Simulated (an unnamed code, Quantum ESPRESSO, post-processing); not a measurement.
# 2H-MoTe2, 1 layer in a field-effect set-up, part 5 of 7

Aim: where the induced charge goes and how the bands change when 2H-MoTe2, 1 layer is doped by a gate.

Quantum ESPRESSO 7.5; plane-wave DFT, PBE, PseudoDojo fully relativistic norm-conserving pseudopotentials; geometry by the unnamed code with PAW datasets.

So far. Step 7 (SCF with pw.x: charge -0.0218 e against a gate): The run needed 13 iterations to bring the estimated error under 1e-07 Ry. Step 8 (Valence density): The density integrates to 46.022 electrons, as the 46.02 of the input ask.

## 12. Valence density

g2.rho.in reads:

```
&inputpp
  prefix = 'g2'
  outdir = './out'
  filplot = 'g2.rho.dat'
  plot_num = 0
/
```

The run is started by

```
$ OMP_NUM_THREADS=1 mpirun -n 8 pp.x -in g2.rho.in > g2.rho.out
```

Read from the output:

```
electrons by integration : 46.07 e
```

## 13. Potential by pp.x

plot_num = 11 writes the bare and Hartree potential. It leaves out exchange and correlation, which fade slowly, so it flattens close to the surface.

g2.pot.in reads:

```
&inputpp
  prefix = 'g2'
  outdir = './out'
  filplot = 'g2.pot.dat'
  plot_num = 11
/
```

The run is started by

```
$ OMP_NUM_THREADS=1 mpirun -n 8 pp.x -in g2.pot.in > g2.pot.out
```

## 14. Band structure: charge -0.0655 e against a gate

g2.bands.in reads:

```
&control
  prefix = 'g2.bands'
  outdir = './out'
  pseudo_dir = './pseudo'
  calculation = 'bands'
  tefield = .true.
  dipfield = .true.
  gate = .true.
/
&system
  ibrav = 0
  nat = 3
  ntyp = 2
  ecutwfc = 72
  ecutrho = 288
  occupations = 'smearing'
  smearing = 'fd'
  degauss = 0.002
  edir = 3
  emaxpos = 0.213032
  eopreg = 0.01
  eamp = 0.0
  zgate = 0.225032
  block = .true.
  block_1 = 0.147435
  block_2 = 0.302629
  block_height = 2.0
  tot_charge = -0.0655
  nbnd = 58
  noncolin = .true.
  lspinorb = .true.
/
&electrons
  conv_thr = 1e-07
  mixing_beta = 0.4
  electron_maxstep = 120
  mixing_mode = 'local-TF'
/
ATOMIC_SPECIES
  Te  127.6000  Te.dojo-fr-pbe-0.4-standard.upf
  Mo  95.9500  Mo.dojo-fr-pbe-0.4-standard.upf
CELL_PARAMETERS angstrom
  3.55494921264795 0.00000000000000 -0.00000000000000
  -1.77747460632398 3.07867632731662 0.00000000000000
  -0.00000000000000 -0.00000000000000 25.77410263060000
ATOMIC_POSITIONS crystal
  Te  0.333333333333 0.666666666667 0.429852891555
  Mo  0.000000000000 -0.000000000000 0.499999994385
  Te  0.333333333333 0.666666666667 0.570147114060
K_POINTS crystal_b
4
  0.0000000000 0.0000000000 0.0000000000 14
  0.5000000000 0.0000000000 0.0000000000 14
  0.3333333333 0.3333333333 0.0000000000 14
  0.0000000000 0.0000000000 0.0000000000 1
```

The run is started by

```
$ cp -r out/g2.save out/g2.bands.save
$ cp out/g2.xml out/g2.bands.xml
$ OMP_NUM_THREADS=1 mpirun -n 8 pw.x -nk 8 -in g2.bands.in > g2.bands.out
```

The program printed:

```text
[banner, memory and clock lines left out]
Program PWSCF v.7.5 starts
[citation notice left out]

[...]
Message from routine setup:
[...]
bravais-lattice index     =            0
     lattice parameter (alat)  =       6.7179  a.u.
     unit-cell volume          =    1903.6083 (a.u.)^3
     number of atoms/cell      =            3
     number of atomic types    =            2
     number of electrons       =        46.07
     number of Kohn-Sham states=           58
     kinetic-energy cutoff     =      72.0000  Ry
     charge density cutoff     =     288.0000  Ry
     Exchange-correlation= PBE
                           (   1   4   3   4   0   0   0)
     Non magnetic calculation with spin-orbit

[...]
PseudoPot. # 1 for Te read from file:
     ./pseudo/Te.dojo-fr-pbe-0.4-standard.upf
     Pseudo is Norm-conserving + core correction, Zval = 16.0
     Generated using ONCVPSP code by D. R. Hamann
     Using radial grid of 1324 points, 10 beta functions with:
                l(1) =   0
                l(2) =   0
                l(3) =   1
                l(4) =   1
                l(5) =   1
                l(6) =   1
                l(7) =   2
                l(8) =   2
                l(9) =   2
               l(10) =   2

     PseudoPot. # 2 for Mo read from file:
     ./pseudo/Mo.dojo-fr-pbe-0.4-standard.upf
     Pseudo is Norm-conserving + core correction, Zval = 14.0
     Generated using ONCVPSP code by D. R. Hamann
     Using radial grid of 1640 points, 10 beta functions with:
                l(1) =   0
                l(2) =   0
                l(3) =   1
                l(4) =   1
                l(5) =   1
                l(6) =   1
                l(7) =   2
                l(8) =   2
                l(9) =   2
               l(10) =   2

     atomic species   valence    mass     pseudopotential
     Te               16.00   127.60000     Te( 1.00)
     Mo               14.00    95.95000     Mo( 1.00)

      6 Sym. Ops. (no inversion) found

                                    s                        frac. trans.

      isym =  1     identity

 cryst.   s( 1) = (     1          0          0      )
                  (     0          1          0      )
                  (     0          0          1      )

 cart.    s( 1) = (  1.0000000  0.0000000  0.0000000 )
                  (  0.0000000  1.0000000  0.0000000 )
                  (  0.0000000  0.0000000  1.0000000 )

      isym =  2     120 deg rotation - cryst. axis [0,0,1]

 cryst.   s( 2) = (     0          1          0      )
                  (    -1         -1          0      )
                  (     0          0          1      )

 cart.    s( 2) = ( -0.5000000 -0.8660254  0.0000000 )
                  (  0.8660254 -0.5000000  0.0000000 )
                  (  0.0000000  0.0000000  1.0000000 )

      isym =  3     120 deg rotation - cryst. axis [0,0,-1]

 cryst.   s( 3) = (    -1         -1          0      )
                  (     1          0          0      )
                  (     0          0          1      )

 cart.    s( 3) = ( -0.5000000  0.8660254  0.0000000 )
                  ( -0.8660254 -0.5000000  0.0000000 )
                  (  0.0000000  0.0000000  1.0000000 )

      isym =  4     inv. 180 deg rotation - cart. axis [1,0,0]

 cryst.   s( 4) = (    -1          0          0      )
                  (     1          1          0      )
                  (     0          0          1      )

 cart.    s( 4) = ( -1.0000000 -0.0000000  0.0000000 )
                  (  0.0000000  1.0000000  0.0000000 )
                  (  0.0000000  0.0000000  1.0000000 )

      isym =  5     inv. 180 deg rotation - cryst. axis [0,1,0]

 cryst.   s( 5) = (     1          1          0      )
                  (     0         -1          0      )
                  (     0          0          1      )

 cart.    s( 5) = (  0.5000000  0.8660254  0.0000000 )
                  (  0.8660254 -0.5000000  0.0000000 )
                  (  0.0000000  0.0000000  1.0000000 )

      isym =  6     inv. 180 deg rotation - cryst. axis [1,1,0]

 cryst.   s( 6) = (     0         -1          0      )
                  (    -1          0          0      )
                  (     0          0          1      )

 cart.    s( 6) = (  0.5000000 -0.8660254  0.0000000 )
                  ( -0.8660254 -0.5000000  0.0000000 )
                  (  0.0000000  0.0000000  1.0000000 )

[...]
number of k points=    43  Fermi-Dirac smearing, width (Ry)=  0.0020
[...]
Dense  grid:   156743 G-vectors     FFT dimensions: (  40,  40, 270)

     Adding charged plate to compensate the charge of the system - add_gatefield
     see PRB 89, 245406 (2014), works only for 2D systems perpendicular to z
                                i.e. 3rd lattice vector is (0,0,c)

        prefactor of the potential in [Ha a.u.]:    -0.010530
               position of the gate within cell:     0.22503
         ion-gate + gate-gate contribution to the total energy:    -9.233952
                         gate-gate contribution:     0.005599

        Adding potential to prevent charge spilling into region of the gate
        Potential is linearly increased and decreased within the first/last eopreg of block_size
        block_size =  0.15519 in units of unit cell length
        block_height =  2.00000 in Ry

     The potential is recalculated from file :
     ./out/g2.bands.save/charge-density

     Adding external electric field

     Computed dipole along edir(3) :
        Elec. dipole         -3.2318 Ry au,         -8.2144 Debye
        Ion. dipole          -3.2351 Ry au,         -8.2228 Debye
        Dipole               -0.5020 Ry au,         -1.2759 Debye
        Dipole field         -0.0033 Ry au,

        Potential amp.        0.3196 Ry
        Total length         48.2189 bohr

     Starting wfcs are   56 randomized atomic wfcs +    2 random wfcs

     Band Structure Calculation
     Davidson diagonalization with overlap

     Computing kpt #:     1  of     6 on this pool

     Computing kpt #:     2  of     6 on this pool

     Computing kpt #:     3  of     6 on this pool

     Computing kpt #:     4  of     6 on this pool

     Computing kpt #:     5  of     6 on this pool

     Computing kpt #:     6  of     6 on this pool

     ethr =  2.17E-10,  avg # of iterations = 46.2

     End of band structure calculation

          k = 0.0000 0.0000 0.0000 ( 19553 PWs)   bands (ev):

   -60.4966 -60.4966 -37.2506 -37.2506 -37.2053 -37.2053 -37.1851 -37.1851
   -37.1342 -37.1342 -36.3114 -36.3114 -35.7891 -35.7891 -35.7582 -35.7582
   -35.7334 -35.7334 -35.7207 -35.7207 -35.6882 -35.6882 -35.6574 -35.6574
   -33.8279 -33.8279 -33.7497 -33.7497 -12.4097 -12.4097 -11.4769 -11.4769
    -4.8321  -4.8321  -1.8668  -1.8668  -1.4614  -1.4614  -1.3837  -1.3837
    -0.8954  -0.8954  -0.5883  -0.5883  -0.2759  -0.2759   2.8318   2.8318
     3.1355   3.1355   3.4769   3.4769   3.7367   3.7367   4.4404   4.4404
     5.1418   5.1418

          k = 0.0357 0.0206 0.0000 ( 19539 PWs)   bands (ev):

   -60.4965 -60.4965 -37.2505 -37.2505 -37.2053 -37.2052 -37.1851 -37.1851
   -37.1342 -37.1341 -36.3124 -36.3119 -35.7905 -35.7877 -35.7581 -35.7581
   -35.7336 -35.7333 -35.7206 -35.7206 -35.6879 -35.6879 -35.6587 -35.6560
   -33.8278 -33.8278 -33.7507 -33.7507 -12.3926 -12.3923 -11.4649 -11.4648
    -4.8135  -4.8127  -1.8906  -1.8894  -1.4806  -1.4802  -1.4023  -1.4014
    -0.9034  -0.8927  -0.5941  -0.5925  -0.2828  -0.2693   2.8028   2.8038
     3.0611   3.0711   3.4353   3.4355   3.6424   3.6427   4.4742   4.4911
     5.1644   5.1930

[...]
```

Read from the output:

```
valence top, on the run's zero       : 0.2696 eV
conduction bottom, on the run's zero : 1.232 eV
gap by band count                    : 0.9622 eV
```

Band numbers count within the set of bands kept for display. The electronic bands at the labelled points (eV, zero at the Fermi level; # counts the bands kept):

| point | #11 | #12 | #13 | #14 | #15 | #16 | #17 | #18 |
| --- | --- | --- | --- | --- | --- | --- | --- | --- |
| Γ | -1.93 | -1.93 | -1.62 | -1.62 | 1.49 | 1.49 | 1.79 | 1.79 |
| halfway | -2.15 | -2.15 | -1.93 | -1.92 | 0.26 | 0.27 | 0.87 | 0.88 |
| M | -1.93 | -1.93 | -1.50 | -1.50 | 0.21 | 0.21 | 0.54 | 0.54 |
| halfway | -2.82 | -2.77 | -1.47 | -1.29 | 0.18 | 0.19 | 0.72 | 0.83 |
| K | -2.97 | -2.94 | -1.29 | -1.08 | -0.11 | -0.08 | 0.62 | 0.69 |
| halfway | -2.27 | -1.94 | -1.76 | -1.67 | 0.04 | 0.12 | 0.55 | 0.64 |
| Γ | -1.93 | -1.93 | -1.62 | -1.62 | 1.49 | 1.49 | 1.79 | 1.79 |

An edge by band count lies at the Fermi level or within reach of the smearing, so that band is partly filled.

Along this path the valence top lies at K and the conduction bottom at K.

## 15. Induced charge

The planar mean by z:

| z (Å) | planar mean (e/Å³) |
| --- | --- |
| 5.0 | -1.9e-7 |
| 5.5 | -6.7e-7 |
| 6.0 | -2.4e-6 |
| 6.5 | -9.0e-6 |
| 7.0 | -3.2e-5 |
| 7.5 | -8.2e-5 |
| 8.0 | 7.1e-5 |
| 8.5 | 6.2e-4 |
| 9.0 | 0.00176 |
| 9.5 | 0.00340 |
| 10.0 | 0.00373 |
| 10.5 | 0.00131 |
| 11.0 | 7.3e-4 |
| 11.5 | 4.2e-4 |
| 12.0 | -3.0e-4 |
| 12.5 | -7.6e-4 |
| 13.0 | 0.00131 |
| 13.5 | -3.1e-5 |
| 14.0 | -1.4e-5 |
| 14.5 | -4.2e-5 |
| 15.0 | -1.0e-5 |
| 15.5 | -4.9e-6 |
| 16.0 | -5.2e-6 |
| 16.5 | 4.0e-7 |
| 17.0 | 1.6e-6 |
| 17.5 | 1.1e-6 |
| 18.0 | 6.5e-7 |
| 18.5 | 3.6e-7 |

Running integral, electrons below z against z:

| z (Å) | running integral, electrons below z (e/Å²) |
| --- | --- |
| 5 | -8.2e-8 |
| 6 | -1.1e-6 |
| 7 | -1.4e-5 |
| 8 | -5.6e-5 |
| 9 | 7.5e-4 |
| 10 | 0.00403 |
| 11 | 0.00561 |
| 12 | 0.00592 |
| 13 | 0.00607 |
| 14 | 0.00603 |
| 15 | 0.00599 |
| 16 | 0.00598 |
| 17 | 0.00598 |
| 18 | 0.00598 |
| 19 | 0.00598 |
| 20 | 0.00598 |
| 21 | 0.00598 |
| 22 | 0.00598 |
| 23 | 0.00598 |
| 24 | 0.00598 |
| 25 | 0.00598 |

## 16. SCF with pw.x: charge -0.131 e against a gate

g3.in reads:

```
&control
  prefix = 'g3'
  outdir = './out'
  pseudo_dir = './pseudo'
  calculation = 'scf'
  tprnfor = .true.
  tefield = .true.
  dipfield = .true.
  gate = .true.
/
&system
  ibrav = 0
  nat = 3
  ntyp = 2
  ecutwfc = 72
  ecutrho = 288
  occupations = 'smearing'
  smearing = 'fd'
  degauss = 0.002
  edir = 3
  emaxpos = 0.213032
  eopreg = 0.01
  eamp = 0.0
  zgate = 0.225032
  block = .true.
  block_1 = 0.147435
  block_2 = 0.302629
  block_height = 2.0
  tot_charge = -0.131
  nbnd = 58
  noncolin = .true.
  lspinorb = .true.
/
&electrons
  conv_thr = 1e-07
  mixing_beta = 0.4
  electron_maxstep = 120
  mixing_mode = 'local-TF'
  startingpot = 'file'
/
ATOMIC_SPECIES
  Te  127.6000  Te.dojo-fr-pbe-0.4-standard.upf
  Mo  95.9500  Mo.dojo-fr-pbe-0.4-standard.upf
CELL_PARAMETERS angstrom
  3.55494921264795 0.00000000000000 -0.00000000000000
  -1.77747460632398 3.07867632731662 0.00000000000000
  -0.00000000000000 -0.00000000000000 25.77410263060000
ATOMIC_POSITIONS crystal
  Te  0.333333333333 0.666666666667 0.429852891555
  Mo  0.000000000000 -0.000000000000 0.499999994385
  Te  0.333333333333 0.666666666667 0.570147114060
K_POINTS automatic
  12 12 1 0 0 0
```

The run is started by

```
$ cp -r out/g2.save out/g3.save
$ OMP_NUM_THREADS=1 mpirun -n 8 pw.x -nk 8 -in g3.in > g3.out
```

The program printed:

```text
[banner, memory and clock lines left out]
Program PWSCF v.7.5 starts
[...]
Message from routine setup:
[...]
number of electrons       =        46.13
     number of Kohn-Sham states=           58
     kinetic-energy cutoff     =      72.0000  Ry
     charge density cutoff     =     288.0000  Ry
[...]
number of k points=    19  Fermi-Dirac smearing, width (Ry)=  0.0020
[...]
Dense  grid:   156743 G-vectors     FFT dimensions: (  40,  40, 270)
[...]
The initial density is read from file :
[...]
Starting wfcs are   56 randomized atomic wfcs +    2 random wfcs
[...]
negative rho (up, down):  3.632E-03 0.000E+00
[...]
estimated scf accuracy    <       0.64949598 Ry
[...]
negative rho (up, down):  1.314E-02 0.000E+00
[...]
estimated scf accuracy    <       0.33961568 Ry
[...]
negative rho (up, down):  1.344E-02 0.000E+00
[...]
estimated scf accuracy    <       0.01475576 Ry
[...]
negative rho (up, down):  1.253E-02 0.000E+00
[...]
estimated scf accuracy    <       0.00188862 Ry
[...]
negative rho (up, down):  1.070E-02 0.000E+00
[...]
estimated scf accuracy    <       0.00120266 Ry
[...]
negative rho (up, down):  8.828E-03 0.000E+00
[...]
estimated scf accuracy    <       0.00048140 Ry
[...]
negative rho (up, down):  6.399E-03 0.000E+00
[...]
estimated scf accuracy    <       0.00027152 Ry
[...]
negative rho (up, down):  4.656E-03 0.000E+00
[...]
estimated scf accuracy    <       0.00019206 Ry
[...]
negative rho (up, down):  3.101E-03 0.000E+00
[...]
estimated scf accuracy    <       0.00014278 Ry
[...]
negative rho (up, down):  2.064E-03 0.000E+00
[...]
estimated scf accuracy    <       0.00008311 Ry
[...]
negative rho (up, down):  1.318E-03 0.000E+00
[...]
estimated scf accuracy    <       0.00003007 Ry
[...]
negative rho (up, down):  7.506E-04 0.000E+00
[...]
estimated scf accuracy    <       0.00000580 Ry
[...]
negative rho (up, down):  1.693E-04 0.000E+00
[...]
estimated scf accuracy    <       0.00000219 Ry
[...]
negative rho (up, down):  1.029E-04 0.000E+00
[...]
Total length         48.2189 bohr
[...]
estimated scf accuracy    <       0.00000021 Ry
[...]
Computed dipole along edir(3) :
[...]
Dipole               -0.9725 Ry au,         -2.4719 Debye
        Dipole field         -0.0064 Ry au,
        Potential amp.        0.6191 Ry
        Total length         48.2189 bohr
[...]
the Fermi energy is     1.6639 ev
!    total energy              =    -575.54134570 Ry
     estimated scf accuracy    <       0.00000009 Ry
     smearing contrib. (-TS)   =      -0.00047080 Ry
     internal energy E=F+TS    =    -575.54087490 Ry
[...]
one-electron contribution =   -3616.15601729 Ry
     hartree contribution      =    1811.09416149 Ry
     xc contribution           =    -119.18154239 Ry
     ewald contribution        =    1367.14178857 Ry
     electric field correction =       0.00624332 Ry
     gate field correction     =     -18.44550861 Ry
     convergence has been achieved in  15 iterations
[...]
Total force =     0.006520     Total SCF correction =     0.001763
[...]
```

This step gave:

| Item | Value |
| --- | --- |
| Fermi energy | 1.664 eV |

## 17. Valence density

g3.rho.in reads:

```
&inputpp
  prefix = 'g3'
  outdir = './out'
  filplot = 'g3.rho.dat'
  plot_num = 0
/
```

The run is started by

```
$ OMP_NUM_THREADS=1 mpirun -n 8 pp.x -in g3.rho.in > g3.rho.out
```

Numbers from this step:

```
electrons by integration : 46.13 e
```

## 18. Electrostatic potential

g3.pot.in reads:

```
&inputpp
  prefix = 'g3'
  outdir = './out'
  filplot = 'g3.pot.dat'
  plot_num = 11
/
```

The run is started by

```
$ OMP_NUM_THREADS=1 mpirun -n 8 pp.x -in g3.pot.in > g3.pot.out
```

Each curve counts from the Fermi level of its own run.

The potential energy (2.0×10¹³ electrons per cm²) oscillates, so the rows of the table below give means over windows of 1 Å about each position, cut where the curve ends. Its maxima inside the range that stand out by 2 % of the span (Å: eV): 5.4: 31.0, 12.0: -5.16, 13.7: -5.15. Its minima: 11.1: -16.4, 12.9: -25.7, 14.7: -16.4.

The runs together. Table of potential energy by z; means over each step:

| z (Å) | 2.0×10¹³ electrons per cm² (eV) | 6.0×10¹³ electrons per cm² (eV) | 1.20×10¹⁴ electrons per cm² (eV) |
| --- | --- | --- | --- |
| 0 | 3.76 | 3.69 | 3.73 |
| 1 | 3.76 | 3.69 | 3.73 |
| 2 | 3.76 | 3.69 | 3.73 |
| 3 | 3.76 | 3.69 | 3.73 |
| 4 | 19.3 | 19.2 | 19.2 |
| 5 | 31.0 | 30.9 | 30.9 |
| 6 | 29.7 | 27.3 | 24.0 |
| 7 | 29.9 | 27.8 | 25.0 |
| 8 | 7.75 | 6.43 | 4.72 |
| 9 | 3.11 | 2.46 | 1.72 |
| 10 | -0.507 | -0.736 | -0.914 |
| 11 | -13.7 | -13.8 | -13.8 |
| 12 | -8.02 | -8.11 | -8.13 |
| 13 | -19.2 | -19.3 | -19.3 |
| 14 | -8.55 | -8.62 | -8.60 |
| 15 | -11.8 | -11.8 | -11.8 |
| 16 | 1.44 | 1.38 | 1.41 |
| 17 | 3.61 | 3.55 | 3.58 |
| 18 | 3.75 | 3.68 | 3.72 |
| 19 | 3.76 | 3.69 | 3.73 |
| 20 | 3.76 | 3.69 | 3.73 |
| 21 | 3.76 | 3.69 | 3.73 |
| 22 | 3.76 | 3.69 | 3.73 |
| 23 | 3.76 | 3.69 | 3.73 |
| 24 | 3.76 | 3.69 | 3.73 |
| 25 | 3.76 | 3.69 | 3.73 |

(Part 5 of 7 ends here.)

[Logs are printed without paths, hosts, clocks, repeated set-up lines and the standing remarks that a program may print on its own settings, such as how far it seeks lower states.]

[Hosts, paths, dates, database ids (printed as entryN), source tags and the programs' standing remarks are cut or masked in the printed files.]

[Maps of the electrostatic potential energy from the unnamed code leave out the sawtooth potential of an applied field or a dipole correction, so their vacuum need not be flat; planar profiles and work functions include it.]
